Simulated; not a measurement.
The calculation used DFT PBE, scalar-relativistic, plane waves, PAW. Settings: cutoff 420 eV, Γ-centred meshes spaced at most about 0.3 Å⁻¹, and about 0.25 Å⁻¹ or finer for metals (2π included), Gaussian smearing. No spin polarisation.

All energies are static (0 K, no zero-point motion).

Two relaxed structures of TeMo2:

A.

Space group P-3m1 (No. 164). a = 3.225 Å, b = 3.225 Å, c = 6.438 Å, α = 90.00°, β = 90.00°, γ = 120.00°
```
atom  site  symmetry       x       y       z
  Te    1b      -3m.  0.0000  0.0000  0.5000
  Mo    2d       3m.  0.6667  0.3333  0.8675
```

B.

Space group Pmn2_1 (No. 31). a = 4.303 Å, b = 6.798 Å, c = 4.067 Å, α = 90.00°, β = 90.00°, γ = 90.00°
```json
{"atom": "Te", "site": "2a", "symmetry": "m..", "x": "0.0000", "y": "0.1710", "z": "0.0028"}
{"atom": "Mo", "site": "2a", "symmetry": "m..", "x": "0.5000", "y": "0.5148", "z": "0.9693"}
{"atom": "Mo", "site": "2a", "symmetry": "m..", "x": "0.0000", "y": "0.7356", "z": "0.0279"}
```

Question: Which is lower in energy, and by how much?

Answer: B is lower, by 141 meV/atom. A has space group P-3m1 (No. 164), 19.3 Å³/atom and no gap on its mesh; B has space group Pmn2_1 (No. 31), 19.8 Å³/atom and no gap. Counting Te atoms around Mo (those within 1.25 times the shortest such distance or 1.15 times the sum of covalent radii; a slash parts the counts of unlike sites), A has Mo 3 and B has Mo 4/5. Even the lower one lies +0.27 eV/atom against the reference forms of the elements (uncorrected), so neither is stable at this level. In A, Te has 6 Mo at 3.01 Å and 6 Te at 3.23 Å; Mo is surrounded by 3 Mo at 2.53 Å, 3 Te at 3.01 Å and 6 Mo at 3.23 Å. In B, Te is surrounded by 9 Mo at 2.86–3.18 Å; Mo on its first site is surrounded by 1 Mo at 2.47 Å, 2 Mo at 2.63 Å, 5 Mo at 2.84–2.97 Å, 1 Te at 2.86 Å and 3 Te at 3.04–3.18 Å; around Mo on its second site lie 1 Mo at 2.47 Å, 2 Mo at 2.63 Å, 1 Mo at 2.84 Å and 5 Te at 2.96–3.10 Å. Origin: A, invented; B, invented, then shaken at random and relaxed again.

Spin–orbit coupling, which can matter for Te, is left out. Cells relaxed within their symmetry can be saddle points.
